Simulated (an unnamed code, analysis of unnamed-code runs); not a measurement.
## U centre (hydride ion on a halide site) in NaI: local vibrational mode, HSE06

How near does this set-up come to the measured local vibrational mode? Subject: U centre (hydride ion on a halide site) in NaI. Set-up: HSE06, 32-site cell, PBE lattice, 420 eV, k: the zone centre alone. The model is a cell of 32 host atoms with 1 I taken out and 1 H put in. The frequencies come from force constants among the defect atom and its neighbours, with the masses of the isotopes named. Exact exchange opens the gap, stiffens bonds and lessens the self-interaction error, at many times the cost.

Measured beforehand: Threefold local mode of H-: 426.8 cm⁻¹, by infrared absorption (4.2-77 K) (quoted in “Electronic Absorption and Internal and External Vibrational Data of Atomic and Molecular Ions Doped in Alkali Halide Crystals (NSRDS-NBS 52)”, 1974, S. C. Jain, A. V. R. Warrier, S. K. Agarwal, quoting earlier work (1969)). Threefold local mode of D-: 318.5 cm⁻¹, by infrared absorption (4.2-77 K) (quoted in “Electronic Absorption and Internal and External Vibrational Data of Atomic and Molecular Ions Doped in Alkali Halide Crystals (NSRDS-NBS 52)”, 1974, S. C. Jain, A. V. R. Warrier, S. K. Agarwal, quoting earlier work (1969)).

Program: the unnamed code. Level of theory: plane-wave PAW DFT, HSE06; relaxation of all atoms of a defect supercell. Results are calculated unless marked as measured.

## (1) The structure

The cell holds 32 atoms: 16 Na, 15 I and 1 H. Cell: a = 11.307 Å, b = 11.307 Å, c = 11.307 Å, α = 109.5°, β = 109.5°, γ = 109.5°. It derives from NaI (space group Fm-3m). Nearest the centre at fractional (0.500, 0.500, 0.500): H27 at 0.00 Å, Na12 at 3.26 Å, Na10 at 3.26 Å, Na15 at 3.26 Å, Na16 at 3.26 Å, Na7 at 3.26 Å, Na6 at 3.26 Å, I28 at 4.62 Å.

The host's primitive cell comes from a first run (plane-wave PAW DFT, PBE; relaxation of the host's cell and atoms): vectors of 4.616, 4.616 and 4.616 Å. That is 34.77 Å³ an atom, 2.6 % over the diffraction cell's volume. The supercell is built on it.

## (2) Relaxation, charge 0

Every later number rests on the structure around the defect, so the atoms are relaxed at the host's lattice first.

relax/input.yaml reads:

```yaml
relax:
  f_tol: 0.01
  max_steps: 80
  escape_saddle: false
crystal:
  lattice:
    - [-6.52799511, 6.52799511, 6.52799511]
    - [6.52799511, -6.52799511, 6.52799511]
    - [6.52799511, 6.52799511, -6.52799511]
  atoms:
    - { symbol: Na, position: [0.0, 0.0, 0.0] }
    - { symbol: Na, position: [0.0, 0.25, 0.75] }
    - { symbol: Na, position: [0.0, 0.5, 0.5] }
    - { symbol: Na, position: [0.0, 0.75, 0.25] }
    - { symbol: Na, position: [0.25, 0.0, 0.75] }
    - { symbol: Na, position: [0.25, 0.25, 0.5] }
    - { symbol: Na, position: [0.25, 0.5, 0.25] }
    - { symbol: Na, position: [0.25, 0.75, 0.0] }
    - { symbol: Na, position: [0.5, 0.0, 0.5] }
    - { symbol: Na, position: [0.5, 0.25, 0.25] }
    - { symbol: Na, position: [0.5, 0.5, 0.0] }
    - { symbol: Na, position: [0.5, 0.75, 0.75] }
    - { symbol: Na, position: [0.75, 0.0, 0.25] }
    - { symbol: Na, position: [0.75, 0.25, 0.0] }
    - { symbol: Na, position: [0.75, 0.5, 0.75] }
    - { symbol: Na, position: [0.75, 0.75, 0.5] }
    - { symbol: I, position: [0.0, 0.0, 0.5] }
    - { symbol: I, position: [0.0, 0.25, 0.25] }
    - { symbol: I, position: [0.0, 0.5, 0.0] }
    - { symbol: I, position: [0.0, 0.75, 0.75] }
    - { symbol: I, position: [0.25, 0.0, 0.25] }
    - { symbol: I, position: [0.25, 0.25, 0.0] }
    - { symbol: I, position: [0.25, 0.5, 0.75] }
    - { symbol: I, position: [0.25, 0.75, 0.5] }
    - { symbol: I, position: [0.5, 0.0, 0.0] }
    - { symbol: I, position: [0.5, 0.25, 0.75] }
    - { symbol: H, position: [0.5, 0.5, 0.5] }
    - { symbol: I, position: [0.5, 0.75, 0.25] }
    - { symbol: I, position: [0.75, 0.0, 0.75] }
    - { symbol: I, position: [0.75, 0.25, 0.5] }
    - { symbol: I, position: [0.75, 0.5, 0.25] }
    - { symbol: I, position: [0.75, 0.75, 0.0] }
basis:
  ecutwfc: 420
  xc_grid: 2
hamiltonian:
  xc: hse06
kpoints:
  mp_grid: { grid: [1, 1, 1] }
scf:
  occupations: { method: fermi_dirac, width: 0.01 }
  max_iter: 120
output:
  forces: true
checkpoint:
  write: "../relax.run"
  compress: false
  write_wavefunctions: true
  write_every: 100000
```

On the command line:

```bash
$ dft run input.yaml --threads 4 --pin off --max-ram 7536MiB --backend cpu --events-out ev --progress --plain --runs-dir out
```

Numbers of over 12 decimals in the logs are rounded to 6 here.

The program printed:

```text
[... repeated set-up lines and file paths are left out, and long positions are rounded to six places ...]
exact exchange: scf.exx.singularity resolves to wigner_seitz, which cuts the screened interaction at the faces of the exchange supercell's Wigner-Seitz cell, so that each pair interacts once, at the shortest of its separations (the periodic images that this [...]
Engine: dft, aarch64-unknown-linux-gnu
Pseudopotentials: kind: paw
Pseudopotential: Na, paw, valence charge 9, recommended cutoff 420 eV (normal), Na.paw
Pseudopotential: I, paw, valence charge 17, recommended cutoff 420 eV (normal), I.paw
Pseudopotential: H, paw, valence charge 1, recommended cutoff 420 eV (normal), H.paw
Functional definition: HSE06
  parameter a = 0.25
  parameter omega = 0.11/bohr
  exchange = pbe_x - a*pbe_x_sr(omega) + a*exact_x_sr(omega)
  correlation = pbe_c
Crystal: 32 atoms, lattice volume = 1112.755 Å³
Basis set: ecut = 420 eV, 21769 PW (Γ), exchange–correlation on 160×160×160 points (8 copies of the dense FFT grid, shifted against one another)
Bands: 240, of which v1, the nominal top of the filled ones, is band 200 counted from 1 (199 counted from 0)
Symmetry: 48 space group operations
Space group: Im-3m (ITA 229), of the structure as read, at distance tolerance 1.0e-4 Å
k-points: 1
Non-local potential: Na, projectors of the file, l = 0: 3, l = 1: 2, l = 2: 1
Non-local potential: I, projectors of the file, l = 0: 2, l = 1: 2, l = 2: 2, l = 3: 2
Non-local potential: H, projectors of the file, l = 0: 2, l = 1: 1
PAW form: soft (Blöchl's): semilocal exchange-correlation on the pseudo side does not see the compensation charge
PAW frozen core: Na, regenerated for the run's functional, and the local potential with it (the file was generated under x = pbe(κ = 0.804, μ = 0.219515), c = pbe(β = 0.066725))
PAW frozen core: I, regenerated for the run's functional, and the local potential with it (the file was generated under x = pbe(κ = 0.804, μ = 0.219515), c = pbe(β = 0.066725))
PAW one-centre angular grid: Na, 110 points (default); XC on 96 Gauss nodes
PAW one-centre angular grid: I, 590 points (default); XC on 96 Gauss nodes
PAW one-centre angular grid: H, 110 points (default); XC on 64 Gauss nodes
Initial density: superposition of atomic densities (neutral atoms: chi_scale 0, normalization atom), corrected by the library's trained network
Initial wavefunctions: pseudopotential atomic-orbital guess
Functional: x = pbe(κ = 0.804, μ = 0.219515), c = pbe(β = 0.066725), warm-up for x = pbe(κ = 0.804, μ = 0.219515) + 0.25 (exact − pbe) at short range (hse, ω = 0.207870 Å⁻¹), c = pbe(β = 0.066725); [...]
SCF iter   1: F=—  HF=-136529.768885 eV  |F-HF|=—  |Δ(HF+E_count)|=         —  Δρ=6.52e-4  dr2=1.12e-2  ethr=1.77e-3  ⟨swp⟩=10.0  Hψ=974  notcnv=0
preconditioner: auto → none  [insulator: Δε(μ)=2.644 eV  Ē_g=9.617 eV  σ=0.010 eV  W_gap=1.00  n_scr=224 (ndim 8)  ℏωp=12.3 eV  f_vac=0.102  D(μ)=0.00/eV (n_scr^D=0)]
SCF iter   2: F=—  HF=-136529.773052 eV  |F-HF|=—  |Δ(HF+E_count)|=   4.17e-3  Δρ=4.83e-4  dr2=2.46e-3  ethr=2.81e-6  ⟨swp⟩=8.0  Hψ=807  notcnv=0
SCF iter   3: F=—  HF=-136529.773614 eV  |F-HF|=—  |Δ(HF+E_count)|=   5.62e-4  Δρ=1.20e-4  dr2=2.69e-4  ethr=6.15e-7  ⟨swp⟩=3.0  Hψ=461  notcnv=0
SCF iter   4: F=—  HF=-136529.774389 eV  |F-HF|=—  |Δ(HF+E_count)|=   7.74e-4  Δρ=4.25e-5  dr2=3.34e-5  ethr=6.73e-8  ⟨swp⟩=3.0  Hψ=505  notcnv=0
iter 5 solved again at ethr=5.64e-10 eV; its pass at ethr=8.36e-9 eV (dr2=2.26e-6 eV) is discarded
SCF iter   5: F=—  HF=-136529.774387 eV  |F-HF|=—  |Δ(HF+E_count)|=   1.50e-6  Δρ=1.40e-5  dr2=2.31e-6  ethr=5.64e-10  ⟨swp⟩=3.0  Hψ=1039  notcnv=0
SCF iter   6: F=—  HF=-136529.774388 eV  |F-HF|=—  |Δ(HF+E_count)|=   1.13e-6  Δρ=5.32e-6  dr2=4.77e-7  ethr=5.64e-10  ⟨swp⟩=4.0  Hψ=524  notcnv=0
SCF iter   7: F=-136529.774388 eV  HF=-136529.774388 eV  |F-HF|=1.34e-8  |Δ(HF+E_count)|=   1.24e-7  Δρ=1.17e-6  dr2=9.19e-9  ethr=1.19e-10  ⟨swp⟩=4.0  Hψ=548  notcnv=0
SCF 1 converged in 7 iterations: F = -136529.774388 eV  dr2 = 9.19e-9
  greatest PAW one-centre occupation: 0.999 electrons in one spin orbital (limit 2), on the Na atom at site 11 (counted from 0), in its partial waves of l = 0
Initial density: handed on by an earlier stage of this run
Initial wavefunctions: those handed on with the density
Functional: x = pbe(κ = 0.804, μ = 0.219515) + 0.25 (exact − pbe) at short range (hse, ω = 0.207870 Å⁻¹), c = pbe(β = 0.066725); HSE06 as pw.x's `hse` composes it (authors' and Libxc's form: `xc: wpbeh`)
Exchange kernel: α = 0.2500, screened, ω = 0.2079 Å⁻¹, Wigner–Seitz truncation, v(0) = 935.5218 eV·Å³, q-mesh 1×1×1, nearest image of the exchange supercell L = 11.31 Å, pair-density grid 48×48×48, without the augmentation charges, whose exchange is taken in [...]
Frozen-core exchange: fock
iter 1 solved again at ethr=2.14e-5 eV; its pass at ethr=1.00e-1 eV (dr2=8.55e-2 eV) is discarded
SCF iter   1: F=—  HF=-136604.957738 eV  |F-HF|=—  |Δ(HF+E_count)|=         —  Δρ=3.60e-3  dr2=8.80e-2  ethr=2.14e-5  ⟨swp⟩=5.0  Hψ=1321  notcnv=0
SCF iter   2: F=—  HF=-136604.912623 eV  |F-HF|=—  |Δ(HF+E_count)|=   4.51e-2  Δρ=8.10e-4  dr2=9.33e-3  ethr=2.00e-5  ⟨swp⟩=3.0  Hψ=547  notcnv=0
SCF iter   3: F=—  HF=-136604.951597 eV  |F-HF|=—  |Δ(HF+E_count)|=   3.90e-2  Δρ=4.86e-4  dr2=1.94e-3  ethr=1.41e-6  ⟨swp⟩=4.0  Hψ=745  notcnv=0
SCF iter   4: F=—  HF=-136604.951466 eV  |F-HF|=—  |Δ(HF+E_count)|=   1.31e-4  Δρ=1.35e-4  dr2=1.51e-4  ethr=4.57e-7  ⟨swp⟩=3.0  Hψ=505  notcnv=0
SCF iter   5: F=—  HF=-136604.951841 eV  |F-HF|=—  |Δ(HF+E_count)|=   3.74e-4  Δρ=4.21e-5  dr2=3.20e-5  ethr=2.99e-8  ⟨swp⟩=4.0  Hψ=527  notcnv=0
SCF iter   6: F=-136604.951820 eV  HF=-136604.951838 eV  |F-HF|=1.87e-5  |Δ(HF+E_count)|=   2.25e-6  Δρ=1.94e-5  dr2=1.52e-5  ethr=7.38e-9  ⟨swp⟩=4.0  Hψ=543  notcnv=0
SCF 2 stopped early in 6 iterations: F = -136604.951820 eV  dr2 = 1.52e-5
  Residual-converged pass: ⟨swp⟩=4.0  Hψ=679  notcnv=0  max |occ|·‖R‖ = 5.0e-6 eV (tolerance 6.7e-6 eV)  dr2=1.53e-5  dr2_onsite=1.53e-7  max |Δocc| = 0.0e0
hybrid outer 1: dexx = +4.117e-2 eV, tail = 3.04e-4 eV
SCF iter   1: F=—  HF=-136604.950346 eV  |F-HF|=—  |Δ(HF+E_count)|=         —  Δρ=3.50e-5  dr2=9.95e-6  ethr=3.79e-7  ⟨swp⟩=4.0  Hψ=533  notcnv=0
SCF iter   2: F=—  HF=-136604.950343 eV  |F-HF|=—  |Δ(HF+E_count)|=   3.55e-6  Δρ=6.93e-6  dr2=6.23e-7  ethr=2.03e-9  ⟨swp⟩=4.0  Hψ=618  notcnv=0
SCF iter   3: F=—  HF=-136604.950344 eV  |F-HF|=—  |Δ(HF+E_count)|=   1.60e-6  Δρ=4.35e-6  dr2=2.57e-7  ethr=9.91e-11  ⟨swp⟩=4.0  Hψ=572  notcnv=0
[...]
relax step   3: F+E_penalty+E_count = -136605.10318165 eV  Δ(F+E_penalty+E_count) = -5.230e-2 eV  max|allowed force component| = 8.352e-2 eV/Å  Δτ_max = 0.0767 Å  (15 SCF iters, dr2 threshold 1.05e-6 eV, accepted)
relax step   4: F+E_penalty+E_count = -136605.12300988 eV  Δ(F+E_penalty+E_count) = -1.983e-2 eV  max|allowed force component| = 3.595e-2 eV/Å  Δτ_max = 0.1330 Å  (14 SCF iters, dr2 threshold 2.75e-6 eV, accepted)
relax step   5: F+E_penalty+E_count = -136605.13050949 eV  Δ(F+E_penalty+E_count) = -7.500e-3 eV  max|allowed force component| = 1.618e-3 eV/Å  Δτ_max = 0.0208 Å  (16 SCF iters, dr2 threshold 2.39e-7 eV, accepted)
iter 1 solved again at ethr=1.00e-12 eV; its pass at ethr=1.00e-1 eV (dr2=2.26e-9 eV) is discarded
SCF iter   1: F=—  HF=-136605.130509 eV  |F-HF|=—  |Δ(HF+E_count)|=         —  Δρ=8.71e-7  dr2=4.29e-9  ethr=8.08e-12 (applied; sched 1.00e-12)  ⟨swp⟩=9.0  Hψ=927  notcnv=0
SCF iter   2: F=-136605.130509 eV  HF=-136605.130509 eV  |F-HF|=3.20e-10  |Δ(HF+E_count)|=   1.28e-9  Δρ=4.50e-7  dr2=1.03e-9  ethr=5.24e-12 (applied; sched 1.00e-12)  ⟨swp⟩=3.0  Hψ=446  notcnv=0
SCF 16 converged in 2 iterations: F = -136605.130509 eV  dr2 = 1.03e-9
  Residual-converged pass: ⟨swp⟩=3.0  Hψ=376  notcnv=0  max |occ|·‖R‖ = 6.4e-6 eV (tolerance 6.7e-6 eV)  dr2=1.15e-9  dr2_onsite=1.71e-10  max |Δocc| = 0.0e0
hybrid outer 1: dexx = +7.321e-11 eV, tail = 1.64e-9 eV
SCF iter   1: F=—  HF=-136605.130509 eV  |F-HF|=—  |Δ(HF+E_count)|=         —  Δρ=4.61e-7  dr2=9.05e-10  ethr=7.32e-12 (applied; sched 2.05e-12)  ⟨swp⟩=9.0  Hψ=623  notcnv=0
SCF iter   2: F=-136605.130509 eV  HF=-136605.130509 eV  |F-HF|=8.73e-11  |Δ(HF+E_count)|=  2.33e-10  Δρ=1.91e-7  dr2=1.36e-10  ethr=5.17e-12 (applied; sched 1.00e-12)  ⟨swp⟩=2.0  Hψ=440  notcnv=0
SCF 17 converged in 2 iterations: F = -136605.130509 eV  dr2 = 1.36e-10
  Residual-converged pass: ⟨swp⟩=4.0  Hψ=501  notcnv=0  max |occ|·‖R‖ = 3.9e-7 eV (tolerance 4.0e-7 eV)  dr2=1.71e-10  dr2_onsite=2.31e-11  max |Δocc| = 0.0e0
hybrid outer 2: dexx = +2.092e-11 eV, tail = 3.23e-10 eV, Δε = 1.57e-5 eV (about 3.48e-5 eV left of the loop's levels), ΔF = 3.12e-5 eV/Å (tail 1.26e-4)
relax step   6: F+E_penalty+E_count = -136605.13050949 eV  Δ(F+E_penalty+E_count) = -7.858e-10 eV  max|allowed force component| = 1.812e-3 eV/Å  Δτ_max = 0.0000 Å  (4 SCF iters, accepted)
hybrid SCF converged: 2 outer / 4 inner (+0 warm-up), last move |dexx| = 2.09e-11 eV, tail = 3.23e-10 eV
Stability not checked: this state was not tested for a lower state beside it, because the functional holds exact exchange (a hybrid, or Hartree-Fock), whose exchange loop this test does not read (fock_operator; see scf.lower_state_search)
Free energy (F): -136605.130509 eV
Harris-Foulkes:  -136605.130509 eV  (|F-HF|=8.73e-11)
Internal energy: -136605.130509 eV  (E = F + TS)
E sigma→0 (E₀):  -136605.130509 eV
Fermi energy:    4.301185 eV
--- Per-component energies (eV) ---
  E_band       = -10661.104210
  E_kinetic    = 4778.423454
  E_local      = -53239.219620  (includes V_loc(G=0)·N_el)
  E_nonlocal   = 487.280870
  E_hartree    = 24000.397788
  E_xc         = -2060.702044
  E_vxc        = -2197.317739  (∫ρ·V_xc dr)
  E_exx        = -1442.309455  (= α·E_x^exact, valence–valence)
  E_paw        = -75592.540766  (= ΣΔE_a)
  E_vpaw       = -5606.446287  (= ΣTr[D̂ρ^β])
  E_aug_tail   = -0.001570  (compensation charges beyond the density's cutoff)
  E_ewald      = -33530.553758
  E_core_change = -5.905407  (= ΣΔE_core)
  E_smearing   = -0.000000  (= −TS)
  E_closure    = -0.000002  (closes the sum)
  Σ components = -136605.130509   (vs F -136605.130509, Δ=2.91e-11)
--- Forces (eV/Å), atoms counted from 1 ---
  atom   1  Na    -0.00000000    -0.00000000     0.00000000
  atom   2  Na    -0.00000000    -0.00000000    -0.00000000
  atom   3  Na    -0.00000000    -0.00000000     0.00000000
  atom   4  Na     0.00000000    -0.00000000     0.00000000
  atom   5  Na    -0.00000000    -0.00000000    -0.00000000
  atom   6  Na    -0.00000000     0.00000000    -0.00181164
  atom   7  Na    -0.00000000    -0.00181164     0.00000000
  atom   8  Na     0.00000000     0.00000000     0.00000000
  atom   9  Na    -0.00000000    -0.00000000    -0.00000000
  atom  10  Na    -0.00181164    -0.00000000    -0.00000000
  atom  11  Na    -0.00000000    -0.00000000     0.00000000
  atom  12  Na     0.00181164     0.00000000    -0.00000000
  atom  13  Na     0.00000000     0.00000000    -0.00000000
  atom  14  Na    -0.00000000     0.00000000    -0.00000000
  atom  15  Na    -0.00000000     0.00181164     0.00000000
  atom  16  Na    -0.00000000     0.00000000     0.00181164
  atom  17  I     -0.00000000    -0.00000000    -0.00000000
  atom  18  I     -0.00000000     0.00092218     0.00092218
  atom  19  I     -0.00000000    -0.00000000    -0.00000000
  atom  20  I     -0.00000000    -0.00092218    -0.00092218
  atom  21  I      0.00092218    -0.00000000     0.00092218
  atom  22  I      0.00092218     0.00092218     0.00000000
  atom  23  I     -0.00092218     0.00000000     0.00092218
  atom  24  I     -0.00092218     0.00092218     0.00000000
  atom  25  I     -0.00000000    -0.00000000    -0.00000000
  atom  26  I     -0.00000000    -0.00092218     0.00092218
  atom  27  H      0.00000000    -0.00000000     0.00000000
  atom  28  I     -0.00000000     0.00092218    -0.00092218
  atom  29  I     -0.00092218     0.00000000    -0.00092218
  atom  30  I      0.00092218    -0.00092218     0.00000000
  atom  31  I      0.00092218    -0.00000000    -0.00092218
  atom  32  I     -0.00092218    -0.00092218     0.00000000
  max |Σ_I F_I| component: 1.63e-18 eV/Å
--- Band table (eV) ---
  k-point 0: bands = ["-52.9379", "-52.9378", "-52.9378", "-52.9378", [... 210 left out ...] "9.0575", "9.0575", "9.0654", "9.0654"]
  guard bands above this table: 22 of the run's 240 bands. The solve was not asked for them (output.publish_guard_bands: true or output.eigenvalues: true publishes all)
--- Relaxed structure (6 steps of the walk, 6 accepted, 0 SCFs on fresh bases) ---
  F+E_penalty+E_count = -136605.13050949 eV   max|allowed force component| = 1.812e-3 eV/Å
  atoms:
    - { symbol: Na, position: [0, 0, 1.110693544697955e-19] }
    - { symbol: Na, position: [0.0, 0.250000, 0.750000] }
    - { symbol: Na, position: [0, 0.500000, 0.500000] }
    - { symbol: Na, position: [0.0, 0.750000, 0.250000] }
    - { symbol: Na, position: [0.250000, 0.0, 0.750000] }
    - { symbol: Na, position: [0.271698, 0.271698, 0.500000] }
    - { symbol: Na, position: [0.271698, 0.500000, 0.271698] }
    - { symbol: Na, position: [0.250000, 0.750000, 0.0] }
    - { symbol: Na, position: [0.500000, 0, 0.500000] }
    - { symbol: Na, position: [0.500000, 0.271698, 0.271698] }
    - { symbol: Na, position: [0.500000, 0.500000, 1.1106935446979552e-19] }
    - { symbol: Na, position: [0.500000, 0.728302, 0.728302] }
    - { symbol: Na, position: [0.750000, 0.0, 0.250000] }
    - { symbol: Na, position: [0.750000, 0.250000, 0.0] }
    - { symbol: Na, position: [0.728302, 0.500000, 0.728302] }
    - { symbol: Na, position: [0.728302, 0.728302, 0.500000] }
    - { symbol: I, position: [0.0, 0.0, 0.500000] }
    - { symbol: I, position: [0.006257, 0.253128, 0.253128] }
    - { symbol: I, position: [0.0, 0.500000, 0.0] }
    - { symbol: I, position: [-0.006257, 0.746872, 0.746872] }
    - { symbol: I, position: [0.253128, 0.006257, 0.253128] }
    - { symbol: I, position: [0.253128, 0.253128, 0.006257] }
    - { symbol: I, position: [0.253128, 0.500000, 0.746872] }
    - { symbol: I, position: [0.253128, 0.746872, 0.500000] }
    - { symbol: I, position: [0.500000, 0.0, 0.0] }
    - { symbol: I, position: [0.500000, 0.253128, 0.746872] }
    - { symbol: H, position: [0.500000, 0.500000, 0.500000] }
    - { symbol: I, position: [0.500000, 0.746872, 0.253128] }
    - { symbol: I, position: [0.746872, -0.006257, 0.746872] }
    - { symbol: I, position: [0.746872, 0.253128, 0.500000] }
    - { symbol: I, position: [0.746872, 0.500000, 0.253128] }
    - { symbol: I, position: [0.746872, 0.746872, -0.006257] }
```

Elapsed: 9.1 min, on 4 threads of Arm Neoverse V1, shared host; peak memory 2.2 GiB; 34 min of CPU time.

(Continued in part 2 of 2.)

[Logs are printed without paths, hosts, clocks, repeated set-up lines and the standing remarks that a program may print on its own settings, such as how far it seeks lower states.]

[Hosts, paths, dates, database ids (printed as entryN), source tags and the programs' standing remarks are cut or masked in the printed files.]

[For some hosts the program warned that the k-mesh of the response run may be too coarse for force constants and the static dielectric constant; such warnings are not shown here.]
